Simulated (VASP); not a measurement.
A VASP 6.6.1 single-point calculation on BaF$_{2}$

INCAR

```
NELM = 100
ENCUT = 300
NBANDS = 19
LWAVE = .FALSE.
EDIFF = 1E-7
LREAL = .FALSE.
SIGMA = 0.02
IBRION = -1
ISIF = 2
GGA = PE
LCHARG = .FALSE.
NELMDL = -8
PREC = Accurate
ISMEAR = -1
LASPH = .TRUE.
NSW = 0
```

KPOINTS

```
KPOINTS created by Atomic Simulation Environment
0
Gamma
8 8 8
0 0 0
```

POSCAR

```
Ba F
 1.0000000000000000
     0.0000000000000000    3.0352204964000000    3.0352204964000000
     3.0352204964000000    0.0000000000000000    3.0352204964000000
     3.0352204964000000    3.0352204964000000    0.0000000000000000
 Ba  F
   1   2
Cartesian
  0.0000000000000000  0.0000000000000000  0.0000000000000000
  1.5176102481999998  1.5176102481999998  1.5176102481999998
  4.5528307445999996  4.5528307445999996  4.5528307445999996
```

The recommended PBE PAW datasets give the neutral cell 24 valence electrons.

Command

```
mpirun -np 1 vasp_std
```

OSZICAR

```
N       E                     dE             d eps       ncg     rms          rms(c)
DAV:   1     0.977825295645E+02    0.97783E+02   -0.97213E+03  1142   0.764E+02
DAV:   2    -0.144181481963E+02   -0.11220E+03   -0.10891E+03  1379   0.212E+02
DAV:   3    -0.184573835101E+02   -0.40392E+01   -0.40251E+01  1410   0.404E+01
DAV:   4    -0.185051932504E+02   -0.47810E-01   -0.47752E-01  1324   0.395E+00
DAV:   5    -0.185064209540E+02   -0.12277E-02   -0.12277E-02  1290   0.498E-01
DAV:   6    -0.185064501976E+02   -0.29244E-04   -0.29243E-04  1366   0.745E-02
DAV:   7    -0.185064509419E+02   -0.74425E-06   -0.74414E-06  1305   0.105E-02
DAV:   8    -0.185064509624E+02   -0.20503E-07   -0.20492E-07  1132   0.176E-03    0.752E+00
DAV:   9    -0.174069507818E+02    0.10995E+01   -0.29712E+00  1153   0.136E+01    0.480E+00
DAV:  10    -0.173380350435E+02    0.68916E-01   -0.15052E-01  1281   0.281E+00    0.242E+00
DAV:  11    -0.173382773505E+02   -0.24231E-03   -0.48999E-02  1125   0.215E+00    0.202E-01
DAV:  12    -0.173439143511E+02   -0.56370E-02   -0.70563E-03  1175   0.549E-01    0.144E-01
DAV:  13    -0.173462647901E+02   -0.23504E-02   -0.24975E-03  1150   0.316E-01    0.248E-02
DAV:  14    -0.173462705070E+02   -0.57169E-05   -0.10691E-04  1276   0.806E-02    0.122E-02
DAV:  15    -0.173462744696E+02   -0.39626E-05   -0.18061E-05  1168   0.312E-02    0.280E-03
DAV:  16    -0.173462749138E+02   -0.44412E-06   -0.58892E-07  1329   0.614E-03    0.111E-03
DAV:  17    -0.173462752199E+02   -0.30613E-06   -0.13670E-07  1003   0.295E-03    0.485E-04
DAV:  18    -0.173462751695E+02    0.50366E-07   -0.91892E-09   748   0.712E-04
   1 F= -.17346275E+02 E0= -.17346275E+02  d E =-.686291E-12
```

Standard output (part)

```
POSCAR found type information on POSCAR BaF
 POSCAR found :  2 types and       3 ions
 LDA part: xc-table for (Slater+PW92), standard interpolation
 POSCAR, INCAR and KPOINTS ok, starting setup
 WAVECAR not read
 entering main loop
```

From OUTCAR

```
k-points           NKPTS =     29   k-points in BZ     NKDIM =     29   number of bands    NBANDS=     19

   NELECT =      24.0000    total number of electrons

   dimension x,y,z NGX =    24 NGY =   24 NGZ =   24
   dimension x,y,z NGXF=    48 NGYF=   48 NGZF=   48

  energy-cutoff  :      300.00
  volume of cell :       55.92
      direct lattice vectors                 reciprocal lattice vectors
     0.000000000  3.035220496  3.035220496    -0.164732678  0.164732678  0.164732678
     3.035220496  0.000000000  3.035220496     0.164732678 -0.164732678  0.164732678
     3.035220496  3.035220496  0.000000000     0.164732678  0.164732678 -0.164732678

 k-points in reciprocal lattice and weights: KPOINTS created by Atomic Simulation Env
   0.00000000  0.00000000  0.00000000       0.002
   0.12500000  0.00000000  0.00000000       0.016
   0.25000000  0.00000000  0.00000000       0.016
   0.37500000  0.00000000  0.00000000       0.016
   0.50000000  0.00000000  0.00000000       0.008
   0.12500000  0.12500000  0.00000000       0.012
   0.25000000  0.12500000  0.00000000       0.047
   0.37500000  0.12500000  0.00000000       0.047
   ...

 E-fermi :  -1.4573

 k-point     1 :       0.0000    0.0000    0.0000
  band No.  band energies     occupation
      1     -24.8002      2.00000
      2     -21.0379      2.00000
      3     -20.9134      2.00000
      4      -9.5020      2.00000
      5      -9.5020      2.00000
      6      -9.5020      2.00000
      7      -3.5962      2.00000
      8      -3.5961      2.00000
      9      -3.5961      2.00000
     10      -2.1117      2.00000
     11      -2.1116      2.00000
     12      -2.1116      2.00000
     13       5.2160      0.00000
     14       7.6214      0.00000
     15       7.6214      0.00000
     16      10.1955      0.00000
     17      10.1955      0.00000
     18      10.1955      0.00000
     19      14.0950      0.00000

 k-point     2 :       0.1250    0.0000    0.0000
  band No.  band energies     occupation
      1     -24.7557      2.00000
      2     -21.0819      2.00000
      3     -20.9509      2.00000
      4      -9.5397      2.00000
      5      -9.5340      2.00000
      6      -9.5340      2.00000
      7      -3.5393      2.00000
      8      -3.5393      2.00000
      9      -3.4763      2.00000
     10      -2.1938      2.00000
     11      -2.0989      2.00000
     12      -2.0988      2.00000
     13       5.5906      0.00000
     14       7.6158      0.00000
     15       7.6158      0.00000
     16       9.9255      0.00000
     17      10.1878      0.00000
     18      10.1878      0.00000
     19      13.4132      0.00000

 k-point     3 :       0.2500    0.0000    0.0000
  band No.  band energies     occupation
      1     -24.6463      2.00000
      2     -21.1517      2.00000
      3     -21.0545      2.00000
      4      -9.6207      2.00000
      5      -9.6093      2.00000
      6      -9.6093      2.00000
      7      -3.3800      2.00000
      8      -3.3799      2.00000
      9      -2.9909      2.00000
     10      -2.4174      2.00000
     11      -2.1244      2.00000
     12      -2.1243      2.00000
     13       6.4317      0.00000
     14       7.6145      0.00000
     15       7.6145      0.00000
     16       9.4715      0.00000
     17      10.2121      0.00000
     18      10.2121      0.00000
     19      12.4024      0.00000

 ...

  Total      -13.4287959    -13.4287959    -13.4287959     -0.0000000      0.0000000      0.0000000
  in kB     -384.7219102   -384.7219102   -384.7219102     -0.0000000      0.0000000      0.0000000
  external PRESSURE =    -384.7219102 kB  Pullay stress =       0.0000000 kB

 POSITION                                       TOTAL-FORCE (eV/Angst)
 -----------------------------------------------------------------------------------
      0.00000      0.00000      0.00000         0.000000     -0.000000      0.000000
      1.51761      1.51761      1.51761        -0.000000     -0.000000      0.000000
      4.55283      4.55283      4.55283         0.000000      0.000000     -0.000000
 -----------------------------------------------------------------------------------
    total drift:                               -0.000000      0.000000      0.000000

  FREE ENERGIE OF THE ION-ELECTRON SYSTEM (eV)
  ---------------------------------------------------
  free  energy   TOTEN  =       -17.3462751695 eV

  energy  without entropy=      -17.3462751695  energy(sigma->0) =      -17.34627517
```

It converged. Results: gap between bands v and c on the k mesh 7.19 eV; least direct gap on the k mesh 7.33 eV; pressure -38.5 GPa. Band v is the last that the valence electrons fill when counted band by band, and c is the next.

These settings aren't sound, so the numbers aren't properties of the crystal.

On sound settings PBE gives a gap of 7.03 eV on its mesh and a pressure of 7.1 GPa for the intended cell.

The run took about 9.1 s on one core of a shared host (Intel Xeon Platinum 8488C) and held 0.14 GiB at most.
